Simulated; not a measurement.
The calculation used an electronic-structure code, DFT PBE, scalar-relativistic, plane waves, PAW. Cutoff 420 eV, Γ-centred meshes of about 0.25 Å⁻¹ or finer for metals and 0.3 Å⁻¹ for insulators (2π included), Gaussian smearing. No spin polarisation.

These are static total energies at zero pressure.

Two forms of Sb₂Se₅ were relaxed alike.

A.

Space group R-3m:H (No. 166). a = 4.183 Å, b = 4.183 Å, c = 38.461 Å, α = 90.00°, β = 90.00°, γ = 120.00°
```csv
atom,site,symmetry,x,y,z
Sb,6c,3m,0.3333,0.6667,0.9153
Se,6c,3m,0.6667,0.3333,0.9605
Se,6c,3m,0.3333,0.6667,0.7891
Se,3a,-3m,0.0000,0.0000,0.0000
```

B.

Space group C2/m (No. 12). a = 15.836 Å, b = 4.118 Å, c = 5.993 Å, α = 90.00°, β = 103.83°, γ = 90.00°
```json
{"atom": "Sb", "site": "4i", "symmetry": "m", "x": "0.1400", "y": "0.0000", "z": "0.4098"}
{"atom": "Se", "site": "2a", "symmetry": "2/m", "x": "0.0000", "y": "0.0000", "z": "0.0000"}
{"atom": "Se", "site": "4i", "symmetry": "m", "x": "0.0593", "y": "0.5000", "z": "0.6627"}
{"atom": "Se", "site": "4i", "symmetry": "m", "x": "0.2824", "y": "0.0000", "z": "0.7895"}
```

**Question.** Which is lower in energy, and by how much?

**Answer.** B is lower, by 22 meV/atom. A has space group R-3m (No. 166), 27.7 Å³/atom and no gap on its mesh; B has space group C2/m (No. 12), 27.1 Å³/atom and no gap. B holds Se–Se pairs (shortest 2.36 Å); in A the shortest Se–Se distance is 2.85 Å, near bonding range too. In A, Sb is surrounded by 6 Se at 2.82–2.98 Å; Se on a site of symmetry 3m has 3 Se at 2.85 Å and 3 Sb at 2.98 Å; Se on a second site of symmetry 3m has 3 Sb at 2.82 Å; 1 more site not described. In B, Sb has 6 Se at 2.79–3.02 Å; Se on a site of symmetry 2/m is surrounded by 2 Sb at 2.89 Å and 4 Se at 3.18 Å; Se on a site of symmetry m has 1 Se at 2.36 Å, 2 Sb at 3.02 Å and 2 Se at 3.18 Å; 1 more site not described. Both come from trial cells of a structure search, whose lowest cell (C2/m, 38.1 Å³/atom) lies 79 meV/atom below the lower of the two.

The k mesh leaves some 4 meV/atom of noise in the energy of each metallic cell. Weakly bound directions are ill-defined at this level, which has no dispersion term (R-3m), and this can change margins and order among such cells. These runs have no spin–orbit coupling, which can matter for Sb. Cells relaxed within their symmetry can be saddle points. Some types were kept out of the candidates beforehand, so the set may lack a known form.

Cost: 3 of the runs behind this (PBE cell relaxation; inputs of 7 atoms) needed 5.2 to 11 min of wall time each, on one thread of Intel Xeon 6975P-C (Granite Rapids). Launch command: `dft run input.yaml --threads 1 --pin off --max-ram 2560MiB --backend cpu --events-out ev --progress --plain --runs-dir out`. The hosts were shared, so the times are rough. The program was a development build.
